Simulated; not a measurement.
Computed with DFT PBE, scalar-relativistic, plane waves, PAW. Settings: cutoff 420 eV, Γ-centred meshes spaced at most about 0.3 Å⁻¹, and about 0.25 Å⁻¹ or finer for metals (2π included), Gaussian smearing. No spin polarisation in the final relaxations.

All energies are static (0 K, no zero-point motion). All come from trial cells, and lower structures may exist.

Question: Order these relaxed structures of InGa3N4 by energy, lowest first, with the energy over the lowest of them.
A.

```cif
data_structure
_symmetry_space_group_name_H-M 'Pm-3m'
_symmetry_Int_Tables_number 221
_cell_length_a 4.4095
_cell_length_b 4.4095
_cell_length_c 4.4095
_cell_angle_alpha 90.000
_cell_angle_beta 90.000
_cell_angle_gamma 90.000
_cell_volume 85.73
loop_
_atom_site_label
_atom_site_type_symbol
_atom_site_symmetry_multiplicity
_atom_site_Wyckoff_symbol
_atom_site_fract_x
_atom_site_fract_y
_atom_site_fract_z
_atom_site_occupancy
In1 In 1 b 0.50000 0.50000 0.50000 1
Ga1 Ga 3 d 0.00000 0.50000 0.00000 1
N1 N 3 c 0.50000 0.00000 0.50000 1
N2 N 1 a 0.00000 0.00000 0.00000 1
```

B.

```cif
data_structure
_symmetry_space_group_name_H-M 'P-43m'
_symmetry_Int_Tables_number 215
_cell_length_a 4.6734
_cell_length_b 4.6734
_cell_length_c 4.6734
_cell_angle_alpha 90.000
_cell_angle_beta 90.000
_cell_angle_gamma 90.000
_cell_volume 102.07
loop_
_atom_site_label
_atom_site_type_symbol
_atom_site_symmetry_multiplicity
_atom_site_Wyckoff_symbol
_atom_site_fract_x
_atom_site_fract_y
_atom_site_fract_z
_atom_site_occupancy
In1 In 1 b 0.50000 0.50000 0.50000 1
Ga1 Ga 3 d 0.50000 0.00000 0.00000 1
N1 N 4 e 0.76415 0.23585 0.76415 1
```

C.

```cif
data_structure
_symmetry_space_group_name_H-M 'Pmmm'
_symmetry_Int_Tables_number 47
_cell_length_a 3.0905
_cell_length_b 4.4206
_cell_length_c 6.2211
_cell_angle_alpha 90.000
_cell_angle_beta 90.000
_cell_angle_gamma 90.000
_cell_volume 84.99
loop_
_atom_site_label
_atom_site_type_symbol
_atom_site_symmetry_multiplicity
_atom_site_Wyckoff_symbol
_atom_site_fract_x
_atom_site_fract_y
_atom_site_fract_z
_atom_site_occupancy
In1 In 1 g 0.00000 0.50000 0.50000 1
Ga1 Ga 1 e 0.00000 0.50000 0.00000 1
Ga2 Ga 2 s 0.50000 0.00000 0.23995 1
N1 N 1 a 0.00000 0.00000 0.00000 1
N2 N 2 t 0.50000 0.50000 0.22894 1
N3 N 1 c 0.00000 0.00000 0.50000 1
```

Answer: B (0 meV/atom), C (424 meV/atom), A (461 meV/atom). Forms: B In and Ga ordered on zinc blende sites, P-43m; C In and Ga ordered on rock salt sites, Pmmm; A In and Ga ordered on rock salt sites, Pm-3m. Counting N atoms around Ga and In (those within 1.25 times the shortest such distance or 1.15 times the sum of covalent radii): B has In 4, Ga 4; C has In 6, Ga 6; A has In 6, Ga 6.

With atoms moved at random, P-43m came back. Other cells relaxed within their symmetry can be saddle points. Some types were kept out of the candidates beforehand, so the set may lack a known form.

Timing: 3 of the runs behind this (PBE cell relaxation; inputs of 8 atoms) took 17 s to 2.6 min of wall time each, on one thread of Intel Xeon Platinum 8259CL (Skylake/Cascade Lake). Launch command: `dft run input.yaml --threads 1 --pin off --max-ram 2560MiB --backend cpu --events-out ev --progress --plain --runs-dir out`. The hosts were shared with other jobs. The program was a development build.
